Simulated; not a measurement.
Theory: DFT PBE, scalar-relativistic, plane waves, PAW. All cells share a 420 eV cutoff and Γ-centred k meshes spaced at most about 0.3 Å⁻¹ (about 0.25 or finer for metals, 2π included). No spin polarisation.

Temperature and zero-point effects are left out.

Two forms of Si5C were relaxed alike.

1.

```yaml
crystal:
  lattice:
    - [3.36033, 0.00000, 0.00000]
    - [0.00000, 3.49852, 0.00000]
    - [0.00000, 0.00000, 7.36915]
  atoms:
    - { symbol: Si, position: [0.50000, 0.50000, 0.33749] }
    - { symbol: Si, position: [0.00000, 0.00000, 0.25190] }
    - { symbol: Si, position: [0.50000, 0.50000, 0.66251] }
    - { symbol: Si, position: [0.00000, 0.00000, 0.74810] }
    - { symbol: Si, position: [0.50000, 0.50000, 0.00000] }
    - { symbol: C, position: [0.00000, 0.00000, 0.00000] }
```

2.

```yaml
crystal:
  lattice:
    - [2.88947, 0.00000, 0.00000]
    - [-1.44473, 2.50235, 0.00000]
    - [0.00000, 0.00000, 10.68086]
  atoms:
    - { symbol: Si, position: [0.33333, 0.66667, 0.61387] }
    - { symbol: Si, position: [0.33333, 0.66667, 0.00000] }
    - { symbol: Si, position: [0.33333, 0.66667, 0.38613] }
    - { symbol: Si, position: [0.66667, 0.33333, 0.81098] }
    - { symbol: Si, position: [0.66667, 0.33333, 0.18902] }
    - { symbol: C, position: [0.66667, 0.33333, 0.50000] }
```

Task: Which form is favoured at zero pressure, and by what margin per atom?

Result: Cell 1 is lower, by 90 meV/atom. Cell 1 has space group Pmmm (No. 47), 14.4 Å³/atom and no gap on its mesh; cell 2 has space group P-6m2 (No. 187), 12.9 Å³/atom and no gap. Counting Si atoms around C (those within 1.25 times the shortest such distance or 1.15 times the sum of covalent radii, 1.27 where that leaves under three), cell 1 has C 2 and cell 2 has C 6. Cell 1 holds Si–Si bonds in all directions (shortest 2.40 Å); cell 2 holds Si–Si pairs (shortest 2.43 Å). The lower one is the more open, so pressure narrows the difference. Even the lower one lies +0.55 eV/atom against the reference forms of the elements (uncorrected), so neither is stable at this level. Both come from invented guesses. The lowest form computed isn't among them: it has space group P2_1 (No. 4), 15.2 Å³/atom and lies 138 meV/atom below the best shown.

Cells relaxed within their symmetry can be saddle points. Some structure types and database cells were kept out of the candidates from the start, so a known form may be missing.
